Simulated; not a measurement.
An input:

```yaml
crystal:
  lattice:
    - [-1.6546278668, 1.6546278668, 1.6546278668]
    - [1.6546278668, -1.6546278668, 1.6546278668]
    - [1.6546278668, 1.6546278668, -1.6546278668]
  atoms:
    - { symbol: Ga, position: [0.0, 0.0, 0.0] }
hamiltonian:
  xc: revpbe
  pseudopotentials:
    kind: paw
    paw:
      Ga: "pseudopotentials/Ga.paw"
basis:
  ecutwfc: 420
  fft_grid_basis: typed
kpoints:
  mp_grid: { grid: [15, 15, 15], shift: [0, 0, 0] }
magnetization:
  spin_polarized: false
scf:
  occupations: { method: fermi_dirac, width: 0.1 }
  lower_state_search: "off"
output:
  stress: true
```

Output

```
Engine: dft, aarch64-unknown-linux-gnu
Pseudopotentials: kind: paw
Pseudopotential: Ga, paw, valence charge 13, recommended cutoff 420 eV (normal) 
Functional definition: revPBE
  parameter kappa = 1.245
  parameter beta = 0.06672455060314922
  exchange = pbe_x(kappa = kappa, mu = beta*pi^2/3)
  correlation = pbe_c(beta = beta)
Crystal: 1 atoms, lattice volume = 18.120 Å³
Basis set: ecut = 420 eV, 369 PW (Γ)
Bands: 11, of which v1, the nominal top of the filled ones, is band 7 counted from 1 (6 counted from 0)
Symmetry: 48 space group operations
Space group: Im-3m (ITA 229), of the structure as read, at distance tolerance 2.6e-5 Å
k-points: 120 of 3375
Non-local potential: Ga, projectors of the file, l = 0: 2, l = 1: 2, l = 2: 3, l = 3: 1
PAW form: soft (Blöchl's): semilocal exchange-correlation on the pseudo side does not see the compensation charge
PAW frozen core: Ga, regenerated for the run's functional, and the local potential with it (the file was generated under x = pbe(κ = 0.804, μ = 0.2195149727645171), c = pbe(β = 0.06672455060314922))
PAW one-centre angular grid: Ga, 590 points (default); XC on 64 Gauss nodes
Initial density: superposition of atomic densities (neutral atoms: chi_scale 0, normalization atom), corrected by the library's trained network
Initial wavefunctions: pseudopotential atomic-orbital guess
Functional: x = revpbe(κ = 1.245, μ = 0.2195149727645171), c = pbe(β = 0.06672455060314922)
SCF iter   1: F=—  HF=-3786.951151 eV  |F-HF|=—  |Δ(HF+E_count)|=         —  Δρ=4.08e-3  dr2=9.30e-4  ethr=1.77e-3  ⟨swp⟩=5.0  Hψ=7671  notcnv=0
SCF iter   2: F=—  HF=-3786.950859 eV  |F-HF|=—  |Δ(HF+E_count)|=   2.92e-4  Δρ=1.07e-3  dr2=1.56e-4  ethr=7.15e-6  ⟨swp⟩=2.0  Hψ=2901  notcnv=0
SCF iter   3: F=—  HF=-3786.950811 eV  |F-HF|=—  |Δ(HF+E_count)|=   4.82e-5  Δρ=8.29e-4  dr2=4.11e-5  ethr=1.20e-6  ⟨swp⟩=2.0  Hψ=1899  notcnv=0  defer=4
SCF iter   4: F=—  HF=-3786.950812 eV  |F-HF|=—  |Δ(HF+E_count)|=   9.62e-7  Δρ=1.08e-4  dr2=9.08e-7  ethr=3.16e-7  ⟨swp⟩=1.2  Hψ=1328  notcnv=0  defer=4
iter 5 did not close the SCF: its close was put off for the readings that it lacked (scf_convergence_deferred on its scf_iter line)
SCF iter   5: F=-3786.950811 eV  HF=-3786.950811 eV  |F-HF|=5.29e-8  |Δ(HF+E_count)|=   3.36e-7  Δρ=1.49e-5  dr2=1.70e-8  ethr=6.98e-9  ⟨swp⟩=2.0  Hψ=2064  notcnv=0  defer=4
SCF iter   6: F=-3786.950811 eV  HF=-3786.950811 eV  |F-HF|=2.24e-9  |Δ(HF+E_count)|=   1.86e-8  Δρ=2.79e-6  dr2=7.04e-10  ethr=1.31e-10  ⟨swp⟩=2.0  Hψ=4373  notcnv=0
SCF 1 converged in 6 iterations: F = -3786.950811 eV  dr2 = 7.04e-10
SCF converged after 6 iterations
Free energy (F): -3786.950811 eV
Harris-Foulkes:  -3786.950811 eV  (|F-HF|=2.24e-9)
Internal energy: -3786.937182 eV  (E = F + TS)
E sigma→0 (E₀):  -3786.943996 eV
Entropy (-TS):   -0.013630 eV (-13.630 meV/atom)
Fermi energy:    10.387926 eV
--- Per-component energies (eV) ---
  E_band       = -27.181526
  E_kinetic    = 114.866636
  E_local      = -1752.215730  (includes V_loc(G=0)·N_el)
  E_nonlocal   = 422.082073
  E_hartree    = 825.509667
  E_xc         = -69.641427
  E_vxc        = -58.295644  (∫ρ·V_xc dr)
  E_paw        = -1989.350358  (= ΣΔE_a)
  E_vpaw       = -404.639589  (= ΣTr[D̂ρ^β])
  E_aug_tail   = -0.000141  (compensation charges beyond the density's cutoff)
  E_ewald      = -1338.098532
  E_core_change = -0.089369  (= ΣΔE_core)
  E_smearing   = -0.013630  (= −TS)
  E_closure    = 0.000000  (closes the sum)
  Σ components = -3786.950811   (vs F -3786.950811, Δ=0.00e0)
--- Stress (GPa, compression-positive) ---
        4.499530      -0.000000       0.000000
       -0.000000       4.499530       0.000000
        0.000000       0.000000       4.499530
  P = ⅓ Tr σ = 4.4995 GPa (44.995 kbar)
```

Launched by

```sh
dft run input.yaml --threads 2 --pin off --max-ram 5120MiB --backend cpu --events-out ev --progress --plain --runs-dir out
```

On 2 threads of Arm Neoverse V1 (shared host) this took about 0.88 s of wall time and 1.5 s of CPU time.
